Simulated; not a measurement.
Elements on the sites of an ideal bcc lattice, at a guessed lattice constant:

```yaml
crystal:
  lattice:
    - [6.59160, 0.00000, 0.00000]
    - [0.00000, 6.59160, 0.00000]
    - [0.00000, 0.00000, 6.59160]
  atoms:
    - { symbol: Ag, position: [0.00000, 0.00000, 0.00000] }
    - { symbol: Ag, position: [0.00000, 0.50000, 0.00000] }
    - { symbol: Ag, position: [0.00000, 0.00000, 0.50000] }
    - { symbol: Ag, position: [0.50000, 0.00000, 0.50000] }
    - { symbol: Ag, position: [0.00000, 0.50000, 0.50000] }
    - { symbol: Ag, position: [0.25000, 0.25000, 0.75000] }
    - { symbol: Ag, position: [0.50000, 0.50000, 0.50000] }
    - { symbol: Ag, position: [0.75000, 0.25000, 0.75000] }
    - { symbol: Au, position: [0.50000, 0.00000, 0.00000] }
    - { symbol: Au, position: [0.25000, 0.25000, 0.25000] }
    - { symbol: Au, position: [0.50000, 0.50000, 0.00000] }
    - { symbol: Au, position: [0.75000, 0.25000, 0.25000] }
    - { symbol: Au, position: [0.25000, 0.75000, 0.25000] }
    - { symbol: Au, position: [0.75000, 0.75000, 0.25000] }
    - { symbol: Au, position: [0.25000, 0.75000, 0.75000] }
    - { symbol: Au, position: [0.75000, 0.75000, 0.75000] }
```

Cell and atoms were relaxed without symmetry on coarser meshes and computed once more. These are results of DFT PBE, scalar-relativistic, plane waves, PAW, not measurements.

Settings: cutoff 420 eV, Γ-centred mesh 5×6×4 on the computed 16-atom cell, Gaussian smearing of 0.10 eV; no spin polarisation.

The relaxation ran on 2×2×2 (shifted) and then 3×3×2 k points with a smearing of 0.1 eV, from sites shaken by 0.02 Å.

Problem. What does the relaxation give?

Solution. A volume of 17.91 Å³/atom and no gap on the mesh. It lies 0.04 eV/atom below the elements' standard states (static lattices, no corrections for gases). The atoms leave their sites by 0.01 Å (root mean square) and 0.02 Å at most, and the cell stretches by up to 24.0 % at fixed volume, so the lattice hasn't survived.

```yaml
crystal:
  lattice:
    - [5.92131, 0.00001, 0.00000]
    - [0.00001, 5.91836, 0.00001]
    - [0.00000, 0.00000, 8.17544]
  atoms:
    - { symbol: Ag, position: [0.99980, 0.00066, 0.99985] }
    - { symbol: Ag, position: [0.99980, 0.49960, 0.99985] }
    - { symbol: Ag, position: [0.99980, 0.00059, 0.50059] }
    - { symbol: Ag, position: [0.49980, 0.00050, 0.50024] }
    - { symbol: Ag, position: [0.99980, 0.49967, 0.50059] }
    - { symbol: Ag, position: [0.24914, 0.25013, 0.75009] }
    - { symbol: Ag, position: [0.49980, 0.49975, 0.50024] }
    - { symbol: Ag, position: [0.75046, 0.25013, 0.75009] }
    - { symbol: Au, position: [0.49980, 0.00162, 0.99844] }
    - { symbol: Au, position: [0.24855, 0.25013, 0.25079] }
    - { symbol: Au, position: [0.49980, 0.49863, 0.99844] }
    - { symbol: Au, position: [0.75105, 0.25013, 0.25079] }
    - { symbol: Au, position: [0.24852, 0.75013, 0.25035] }
    - { symbol: Au, position: [0.75108, 0.75013, 0.25035] }
    - { symbol: Au, position: [0.24823, 0.75013, 0.74914] }
    - { symbol: Au, position: [0.75137, 0.75013, 0.74914] }
```

The final mesh leaves forces up to 0.05 eV/Å and stresses up to 0.6 GPa: the relaxation ran on a coarser mesh, so the cell's shape, its bonds and its energy belong partly to that mesh.

Spin-orbit coupling is left out, which matters for the bands of heavy elements.

Cost: 2 runs of about 2.9 core-minutes in all (earlier runs that led there not counted), on AMD EPYC 9R45 (Zen 5) (shared hosts).